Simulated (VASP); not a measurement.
# Sb: energy along a vibration (SMASS = -2)

Sb, P4/nmm (no. 129), 2 atoms in the cell. PBE, energy along a line of displacements; PAW potentials Sb (PBE set).

Space group without the displacement: Fm-3m (no. 225); Mode: longitudinal mode at X; Step along the mode (Å): 0.01.

## Input

INCAR:
```
SYSTEM = Sb
GGA = PE
PREC = Accurate
ENCUT = 300
EDIFF = 1E-7
ALGO = Normal
LREAL = .FALSE.
LASPH = .TRUE.
ISMEAR = 1
SIGMA = 0.15
ISYM = 0
LWAVE = .FALSE.
LCHARG = .FALSE.
IBRION = 0
SMASS = -2
POTIM = 1
NSW = 9
NELMIN = 4
IWAVPR = 11
KPAR = 2
```

KPOINTS:
```
Automatic mesh
0
Gamma
  12 12 8
  0 0 0
```

POSCAR:
```
Sb
1.0
    2.3712425216      2.3712425216      0.0000000000
   -2.3712425216      2.3712425216      0.0000000000
    0.0000000000      0.0000000000      4.7424850432
Sb
2
Direct
    0.0000000000      0.0000000000     -0.0042171983
    0.5000000000      0.5000000000      0.5042171983

    0.0000000000   0.0000000000   0.0050000000
    0.0000000000   0.0000000000  -0.0050000000
```

Commands:
```
cat potpaw_PBE.64/Sb/POTCAR > POTCAR
mpirun -np 2 vasp_std > vasp.out
```

## Result

- Harmonic frequency (THz, negative if unstable): 2.46
- Force constant (eV/Å²): 1.50
- Cubic term (eV/Å³): 0.0
- Quartic term (eV/Å⁴): -21

Energy along the mode:

| Displacement (Å) | Energy (meV) |
|---|---|
| -0.040 | 1.151 |
| -0.030 | 0.660 |
| -0.020 | 0.298 |
| -0.010 | 0.075 |
| 0.000 | 0.000 |
| 0.010 | 0.075 |
| 0.020 | 0.298 |
| 0.030 | 0.660 |
| 0.040 | 1.151 |

OSZICAR:
```
N       E                     dE             d eps       ncg     rms          rms(c)
DAV:   1     0.187987487293E+02    0.18799E+02   -0.26000E+03 10440   0.529E+02
DAV:   2    -0.690028110604E+01   -0.25699E+02   -0.24872E+02 15784   0.965E+01
DAV:   3    -0.764671128385E+01   -0.74643E+00   -0.73332E+00 11855   0.183E+01
DAV:   4    -0.765206918742E+01   -0.53579E-02   -0.53157E-02 12228   0.183E+00
DAV:   5    -0.765210864266E+01   -0.39455E-04   -0.39451E-04 11610   0.154E-01    0.246E+00
DAV:   6    -0.764612295846E+01    0.59857E-02   -0.35017E-03 11145   0.401E-01    0.140E+00
DAV:   7    -0.764286499321E+01    0.32580E-02   -0.70404E-03 10817   0.567E-01    0.539E-02
DAV:   8    -0.764288692239E+01   -0.21929E-04   -0.10671E-04 11776   0.942E-02    0.131E-02
DAV:   9    -0.764288804793E+01   -0.11255E-05   -0.43808E-06 11232   0.183E-02    0.185E-03
DAV:  10    -0.764288728378E+01    0.76414E-06   -0.45360E-07 11626   0.418E-03    0.127E-03
DAV:  11    -0.764288691666E+01    0.36712E-06   -0.44653E-08  5954   0.162E-03    0.324E-04
DAV:  12    -0.764288682964E+01    0.87018E-07   -0.59017E-09  5779   0.676E-04
[... left out ...]
      8 T=  2441. E= -.73279151E+01 F= -.76433776E+01 E0= -.76435794E+01  EK= 0.31546E+00 SP= 0.00E+00 SK= 0.00E+00
[... last step whole ...]
       N       E                     dE             d eps       ncg     rms          rms(c)
DAV:   1    -0.764284764148E+01    0.52995E-03   -0.19114E-02 10888   0.809E-01    0.132E-02
DAV:   2    -0.764288642233E+01   -0.38781E-04   -0.38248E-04 11456   0.174E-01    0.579E-03
DAV:   3    -0.764288657169E+01   -0.14935E-06   -0.39499E-06 11390   0.175E-02    0.289E-03
DAV:   4    -0.764288677001E+01   -0.19832E-06   -0.45982E-07 10896   0.499E-03    0.932E-04
DAV:   5    -0.764288679845E+01   -0.28442E-07   -0.69666E-08  5692   0.173E-03
      9 T=  2441. E= -.73274243E+01 F= -.76428868E+01 E0= -.76430413E+01  EK= 0.31546E+00 SP= 0.00E+00 SK= 0.00E+00
```

VASP 6.6.1 took 94 s on 2 cores (AMD EPYC 9R45 (Zen 5)), a shared host.
